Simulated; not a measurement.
The cell of Si is invented: random cell by space group and Wyckoff sites (Immm, No. 71). Lengths were set from tabulated atomic sizes, so they are only a guess.

```
Si
1.0
    -1.54924    1.58556    2.29938
     1.54924   -1.58556    2.29938
     1.54924    1.58556   -2.29938
Si
1
Direct
  0.50000 0.50000 0.00000
```

Method: DFT PBE, scalar-relativistic, plane waves, PAW. Cutoff 420 eV, Gaussian smearing, Γ-centred meshes. Cell and atoms relax first on a coarse mesh and then on a finer one. In between, the cell is made exact in the group found at 0.06 Å. In metals the finer mesh still leaves noise of several meV/atom or more. The steps can't lower the symmetry of their start. No spin polarisation.

A guess keeps its type if space group and coordination stay and the shape of the cell changes little (axis ratios within about 15 %, angles within 6°); the volume may change.

Task: Does this structure survive the relaxation?

Result: It doesn't keep its type. The symmetry goes from Immm (No. 71) to I4/mmm (No. 139). The volume per atom shrinks by 35.8 %, from 22.6 to 14.5 Å³. The shortest distance goes from 3.10 Å (Si–Si) to 2.66 Å (Si–Si). Counting neighbours within 15 % of an atom's shortest distance, the start has Si 12 and the end Si 10. In detail, at the end around Si lie 10 Si at 2.66–2.69 Å and 4 Si at 3.31 Å.

```xyz
1
Lattice="-1.6528 1.6528 1.3275 1.6528 -1.6528 1.3275 1.6528 1.6528 -1.3275" Properties=species:S:1:pos:R:3 pbc="T T T"
Si    0.0000    0.0000    0.0000
```

The last run used a 28×28×28 mesh for its 1-atom cell and Gaussian smearing of 0.10 eV. A later test with randomly moved atoms led to a structure 176 meV/atom lower, so this end is a saddle point or a shallow minimum.

Wall times, where recorded: PBE single point, 1 s; PBE cell relaxation (2 runs), 10 s to 4.5 min each. They ran on one thread of Intel Xeon Platinum 8375C (Ice Lake). Launch command: `dft run input.yaml --threads 1 --pin off --max-ram 2560MiB --backend cpu --events-out ev --progress --plain --runs-dir out`. The times give a sense of scale, and aren't a controlled comparison. The hosts were shared, and the program was a development build.
